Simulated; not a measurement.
Crystal: PrO, rock salt type, 2 atoms in the cell.

Level of theory: r²SCAN, all-electron LAPW, point nucleus in a development build.

k-mesh 12×12×12 Γ-centred; Fermi–Dirac smearing of 0.1 eV; no spin polarisation; no spin–orbit coupling.

```json
{"V (Å³/atom)": "13.835", "a (Å)": "4.8013", "E − E(min) (meV/atom)": "51.88", "P (GPa)": "14.74"}
{"V (Å³/atom)": "14.287", "a (Å)": "4.8530", "E − E(min) (meV/atom)": "19.27", "P (GPa)": "8.58"}
{"V (Å³/atom)": "14.738", "a (Å)": "4.9035", "E − E(min) (meV/atom)": "2.77", "P (GPa)": "3.29"}
{"V (Å³/atom)": "15.189", "a (Å)": "4.9530", "E − E(min) (meV/atom)": "0.00", "P (GPa)": "-1.20"}
{"V (Å³/atom)": "15.640", "a (Å)": "5.0016", "E − E(min) (meV/atom)": "8.92", "P (GPa)": "-5.02"}
```

(1) Fit a third-order Birch–Murnaghan equation of state to the energies.

Results:

(1) V₀ = 15.061 Å³/atom (a₀ = 4.939 Å), B₀ = 145 GPa, B₀′ = 4.31.

The open f shell is treated without spin here, so this is a model state and not the ground state. With an open f shell the self-consistent state may not be the lowest one.
